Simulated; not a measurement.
The calculation used DFT PBE, scalar-relativistic, plane waves, PAW. Settings: cutoff 420 eV, Γ-centred meshes spaced at most about 0.3 Å⁻¹, and about 0.25 Å⁻¹ or finer for metals (2π included), Gaussian smearing. No spin polarisation.

The zero of energy is the elements' standard structures at the same level (O₂ as a molecule); no fitted shifts are applied.

These are static total energies at zero pressure. Only the structures computed here compete, so a lower one can exist. No dispersion correction is applied, so the spacing and binding between layers, chains or molecules are poorly described. These runs have no spin–orbit coupling, which can matter for Ta. An odd number of electrons in the primitive cell allows no gap without spin; a larger cell or a magnetic state could open one. The cell is a metal run without spin; a magnetic state may lie lower.

A search for Li₂TaO₂ gave 7 distinct relaxed structures. Coordination counts O atoms around Li and Ta (those within 1.25 times the shortest such distance or 1.15 times the sum of covalent radii). Cells relaxed within their symmetry can be saddle points.

Question: What is the best candidate for Li₂TaO₂?

Answer: The one with space group P-3m1 (No. 164), reached from: YbMn2Sb2 type (P-3m1). It has a = 2.865 Å, c = 8.214 Å, 11.7 Å³/atom, no gap on the mesh. Li is surrounded by 3 O at 1.95 Å, 6 Li at 2.87 Å and 3 Ta at 3.01 Å; around Ta lie 6 O at 2.23 Å, 6 Ta at 2.87 Å and 6 Li at 3.01 Å; around O lie 3 Li at 1.95 Å and 3 Ta at 2.23 Å. Its energy over the elements is −1.74 eV/atom. A negative formation energy is needed for stability but isn't enough: competing phases decide. An observed structure of this formula, if there is one, may be missing.

```cif
data_structure
_symmetry_space_group_name_H-M 'P 1'
_symmetry_Int_Tables_number 1
_cell_length_a 2.8654
_cell_length_b 2.8654
_cell_length_c 8.2135
_cell_angle_alpha 90.000
_cell_angle_beta 90.000
_cell_angle_gamma 120.000
_cell_volume 58.40
loop_
_atom_site_label
_atom_site_type_symbol
_atom_site_fract_x
_atom_site_fract_y
_atom_site_fract_z
_atom_site_occupancy
Li1 Li 0.66667 0.33333 0.30575 1
Li2 Li 0.33333 0.66667 0.69425 1
Ta1 Ta 0.00000 0.00000 0.00000 1
O1 O 0.66667 0.33333 0.81880 1
O2 O 0.33333 0.66667 0.18120 1
```

Question: How much higher is the I4/mmm structure with 8.7 Å³/atom and coordination Li 4, Ta 8 (reached from: TmSi2Pt2 type (I4/mmm))?

Answer: 0.54 eV/atom. It has no gap on its mesh.

Question: How much higher is the P4/mmm structure with 8.6 Å³/atom and coordination Li 4, Ta 8 (reached from: CeMg2Si2 type (P4/mmm))?

Answer: 0.52 eV/atom. It has no gap on its mesh.
